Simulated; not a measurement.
input.yaml

```yaml
crystal:
  lattice:
    - [3.6819107888, -2.196958322, 0.0]
    - [3.6819107888, 2.196958322, 0.0]
    - [0.0, 0.0, 9.8773816469]
  atoms:
    - { symbol: I, position: [0.825426504, 0.174573496, 0.1231842588] }
    - { symbol: I, position: [0.674573496, 0.325426504, 0.6231842588] }
    - { symbol: I, position: [0.174573496, 0.825426504, 0.8768157412] }
    - { symbol: I, position: [0.325426504, 0.674573496, 0.3768157412] }
hamiltonian:
  xc: lda
  pseudopotentials:
    kind: paw
    paw:
      I: "pseudopotentials/I.paw"
basis:
  ecutwfc: 420
  fft_grid_basis: typed
kpoints:
  mp_grid: { grid: [8, 8, 3], shift: [0, 0, 0] }
magnetization:
  spin_polarized: false
scf:
  occupations: { method: fermi_dirac, width: 0.05 }
output:
  stress: true
```

Terminal output

```
Warning: the record states the generating functional pbe (its physics header spells it `PBE`), which answers neither for hamiltonian.xc's functional nor for the lda family's — results may be inconsistent (PPs are generated against a specific XC)
Engine: dft, aarch64-unknown-linux-gnu
Pseudopotentials: kind: paw
Pseudopotential: I, paw, valence charge 17, recommended cutoff 420 eV (normal) 
Functional definition: SPW92
  exchange = slater_x
  correlation = pw_c
Crystal: 4 atoms, lattice volume = 159.796 Å³
Basis set: ecut = 420 eV, 3131 PW (Γ)
Bands: 39, of which v1, the nominal top of the filled ones, is band 34 counted from 1 (33 counted from 0)
Symmetry: 8 space group operations
Space group: Cmce (ITA 64), of the structure as read, at distance tolerance 5.4e-5 Å
k-points: 42 of 192
Non-local potential: I, projectors of the file, l = 0: 2, l = 1: 2, l = 2: 2, l = 3: 2
PAW form: soft (Blöchl's): semilocal exchange-correlation on the pseudo side does not see the compensation charge
PAW frozen core: I, regenerated for the run's functional, and the local potential with it (the file was generated under x = pbe(κ = 0.804, μ = 0.2195149727645171), c = pbe(β = 0.06672455060314922))
PAW one-centre angular grid: I, 590 points (default); XC on 64 Gauss nodes
Initial density: superposition of atomic densities (neutral atoms: chi_scale 0, normalization atom), corrected by the library's trained network
Initial wavefunctions: pseudopotential atomic-orbital guess
Functional: x = slater, c = lda
SCF iter   1: F=—  HF=-29423.348944 eV  |F-HF|=—  |Δ(HF+E_count)|=         —  Δρ=4.11e-3  dr2=9.16e-3  ethr=1.77e-3  ⟨swp⟩=9.4  Hψ=7830  notcnv=0
SCF iter   2: F=—  HF=-29423.347738 eV  |F-HF|=—  |Δ(HF+E_count)|=   1.21e-3  Δρ=2.16e-3  dr2=2.83e-3  ethr=1.35e-5  ⟨swp⟩=2.3  Hψ=2425  notcnv=0  defer=2
SCF iter   3: F=—  HF=-29423.347575 eV  |F-HF|=—  |Δ(HF+E_count)|=   1.63e-4  Δρ=2.39e-4  dr2=1.11e-4  ethr=4.16e-6  ⟨swp⟩=2.3  Hψ=3072  notcnv=0  defer=2
SCF iter   4: F=—  HF=-29423.347566 eV  |F-HF|=—  |Δ(HF+E_count)|=   8.19e-6  Δρ=7.90e-5  dr2=1.44e-5  ethr=1.64e-7  ⟨swp⟩=2.0  Hψ=3039  notcnv=0  defer=2
SCF iter   5: F=—  HF=-29423.347568 eV  |F-HF|=—  |Δ(HF+E_count)|=   2.01e-6  Δρ=2.24e-5  dr2=1.23e-6  ethr=2.12e-8  ⟨swp⟩=2.4  Hψ=2605  notcnv=0  defer=2
SCF iter   6: F=-29423.347568 eV  HF=-29423.347568 eV  |F-HF|=4.41e-8  |Δ(HF+E_count)|=   5.08e-8  Δρ=5.52e-6  dr2=6.90e-8  ethr=1.47e-10  ⟨swp⟩=3.8  Hψ=6950  notcnv=0
SCF 1 converged in 6 iterations: F = -29423.347568 eV  dr2 = 6.90e-8
SCF converged after 6 iterations
Free energy (F): -29423.347568 eV
Harris-Foulkes:  -29423.347568 eV  (|F-HF|=4.41e-8)
Internal energy: -29423.347391 eV  (E = F + TS)
E sigma→0 (E₀):  -29423.347480 eV
Entropy (-TS):   -0.000177 eV (-0.044 meV/atom)
Fermi energy:    5.726797 eV
--- Per-component energies (eV) ---
  E_band       = -1559.288794
  E_kinetic    = 756.886321
  E_local      = -7866.331349  (includes V_loc(G=0)·N_el)
  E_nonlocal   = -348.570539
  E_hartree    = 4038.841553
  E_xc         = -508.551607
  E_vxc        = -513.516123  (∫ρ·V_xc dr)
  E_paw        = -18632.100755  (= ΣΔE_a)
  E_vpaw       = -1665.447537  (= ΣTr[D̂ρ^β])
  E_aug_tail   = 0.000226  (compensation charges beyond the density's cutoff)
  E_ewald      = -6866.646100
  E_core_change = 3.124860  (= ΣΔE_core)
  E_smearing   = -0.000177  (= −TS)
  E_closure    = 0.000000  (closes the sum)
  Σ components = -29423.347568   (vs F -29423.347568, Δ=0.00e0)
--- Stress (GPa, compression-positive) ---
       -0.489268       0.000000      -0.000000
        0.000000      -2.240362      -0.000000
       -0.000000      -0.000000      -3.927126
  P = ⅓ Tr σ = -2.2189 GPa (-22.189 kbar)
```

Time and hardware: a run of the calculation behind this (4 atoms in its input) took 7.1 s of wall time on 4 threads (processor not recorded). The program was a development build.
